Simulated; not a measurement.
**ZrOs (CsCl type): other levels of theory at one geometry**

An exercise on one series of results from a longer session: the logs are not shown, and one member is left open.

Program: an electronic-structure code. Level of theory: DFT at several levels, plane waves, PAW. These are calculated values, not measurements.

1 further run of the same task is left out (set aside as unsound or not needed).

### The structure to begin with

Symmetry: Pm-3m, No. 221, cubic system. The conventional cell has a = 3.281 Å, b = 3.281 Å, c = 3.281 Å, α = 90.00°, β = 90.00°, γ = 90.00°. Around Zr (site symmetry m-3m) lie 8 Os at 2.84 Å. Os (site symmetry m-3m) has 8 Zr at 2.84 Å as nearest neighbours.

Coordinates:

```
Zr Os
1.0
     3.28107    0.00000    0.00000
     0.00000    3.28107    0.00000
     0.00000    0.00000    3.28107
Zr Os
1 1
Direct
  0.00000 0.00000 0.00000
  0.50000 0.50000 0.50000
```

This cell comes from an earlier session at PBE: 17.661 Å³/atom at 0.00 GPa, on a 10×10×10 mesh, a metal on this mesh.

Levels to run: PBE+SOC; r²SCAN; PBEsol; LDA. Hardware: 2 threads of Arm Neoverse V1, shared host.

Set-up of the first run:

Contents of input.yaml:

```yaml
crystal:
  lattice:
    - [3.281074591, 0.0, 0.0]
    - [0.0, 3.281074591, 0.0]
    - [0.0, 0.0, 3.281074591]
  atoms:
    - { symbol: Zr, position: [0.0, 0.0, 0.0] }
    - { symbol: Os, position: [0.5, 0.5, 0.5] }
basis:
  ecutwfc: 420
  ecutrho_ratio: 4
kpoints:
  mp_grid: { grid: [10, 10, 10] }
hamiltonian:
  xc: pbe
scf:
  occupations: { method: gaussian, width: 0.05 }
output:
  forces: true
  stress: true
  eigenvalues: true
  populations: true
  dos: { projected: true, de: 0.02 }
  write_density: true
  write_potential: true
  elf: true
  volumetric_format: npy
magnetization:
  noncollinear: true
  spin_orbit: true
```

Command:

```sh
$ dft run input.yaml --threads 2 --pin off --max-ram 2662MiB --backend cpu --events-out ev --progress --plain --runs-dir out
```

Among the steps run: PBE+SOC; r²SCAN; PBEsol; LDA.

One of the session's tables, all rows but one given; the rest of the session is left out.

```
  level  pressure (GPa)
    PBE             0.0
    LDA               ?
 PBEsol            -6.8
PBE+SOC             0.2
 r²SCAN            -2.0
```

Estimate the missing values for LDA.

**Answer.** pressure (GPa): -11.0. In the column «pressure (GPa)» it is the lowest.

The pressure runs from -11.0 GPa (LDA) to 0.2 GPa (PBE+SOC); a negative pressure means that level wants a smaller cell, a positive one a larger cell. Total energies of different levels have different zeros and can't be compared.

Wall time of the runs with 2 atoms in the input: LDA single point, 1.8 s; PBEsol single point, 2 s; r2SCAN single point, 3.9 s; PBE single point, 11 s; PBE single point with spin-orbit coupling, 13 s. They ran on 2 threads of Arm Neoverse V1. The times give a sense of scale, and aren't a controlled comparison. The machines were shared, and the program was a development build.
